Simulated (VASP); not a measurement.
Crystal: Sn2GeO3.

```
Sn Ge O
1.0
     5.34099    0.00000    0.00000
    -2.67049    4.62543    0.00000
     0.00000    0.00000    4.38182
Sn Ge O
2 1 3
Direct
  0.66667 0.33333 0.29300
  0.33333 0.66667 0.70700
  0.00000 0.00000 0.50000
  0.50000 0.00000 0.00000
  0.00000 0.50000 0.00000
  0.50000 0.50000 0.00000
```

The cell was built by a generator and needn't be a form met in nature.

- Program: VASP 6.6.1
- Task: relaxation of cell and atoms
- Functional: PBE
- Potentials or basis: VASP PAW PBE potentials, release 64 (Sn_d, Ge_d, O)
- Cutoff: 520 eV
- k mesh: 3 × 3 × 3
- Occupations: gaussian, width 0.15 eV
- Spin: no spin polarisation

At the start: pressure 4.7 GPa; volume 18.04 Å³/atom.

Q: Where does the relaxation end?

A: Over 19 steps the energy falls by 172.1 meV/atom and the volume is 17.75 Å³/atom (-1.6 %); space group P-3m1 (No. 164, to 0.05 Å).

Step by step:
| step | energy change (eV) | largest force (eV/Å) | pressure (GPa) | volume (Å³) |
| --- | --- | --- | --- | --- |
| 1 | 0.0000 | 0.7202 | 4.70 | 108.25 |
| 2 | -0.4275 | 1.1903 | -0.63 | 116.64 |
| 3 | -0.5554 | 1.3240 | -2.69 | 122.12 |
| 4 | -0.4998 | 1.5258 | -6.58 | 133.30 |
| 5 | -0.5792 | 1.4127 | -4.13 | 125.46 |
| 6 | -0.7982 | 0.2835 | -1.74 | 124.93 |
| 7 | -0.8249 | 0.1572 | -0.84 | 124.64 |
| 8 | -0.8263 | 0.2342 | -0.51 | 124.58 |
| 9 | -0.8267 | 0.3033 | -0.34 | 124.53 |
| 10 | -0.8371 | 0.2200 | -0.54 | 123.94 |
| 11 | -0.8675 | 0.1769 | -0.63 | 122.14 |
| 12 | -0.9262 | 0.1606 | -0.72 | 118.46 |
| 13 | -0.9861 | 0.3728 | 0.47 | 110.78 |
| 14 | -0.9859 | 0.3277 | -0.09 | 112.62 |
| 15 | -0.9876 | 0.3358 | 0.10 | 111.65 |
| 16 | -1.0111 | 0.0009 | -1.27 | 110.85 |
| 17 | -1.0121 | 0.1212 | -1.63 | 110.73 |
| 18 | -1.0225 | 0.0240 | -0.86 | 109.29 |
| 19 | -1.0328 | 0.0259 | -0.16 | 106.50 |

Final structure:
```yaml
crystal:
  lattice:
    - [5.99391, 0.00000, 0.00000]
    - [-2.99695, 5.19088, 0.00000]
    - [0.00000, 0.00000, 3.42282]
  atoms:
    - { symbol: Sn, position: [0.66667, 0.33333, 0.33245] }
    - { symbol: Sn, position: [0.33333, 0.66667, 0.66755] }
    - { symbol: Ge, position: [0.00000, 0.00000, 0.50000] }
    - { symbol: O, position: [0.50000, 0.00000, 0.00000] }
    - { symbol: O, position: [0.00000, 0.50000, 0.00000] }
    - { symbol: O, position: [0.50000, 0.50000, 0.00000] }
```

Caveat: the k mesh is coarse (spacing up to 0.48 Å⁻¹), so the values aren't converged.

Timing: the PBE cell relaxation behind this (6 atoms in its input) took 2.3 min of wall time on 2 MPI ranks of Intel Xeon Platinum 8488C (Sapphire Rapids). The command was `mpirun -np 2 vasp_std > vasp.out`. The host was shared, so the time is rough.
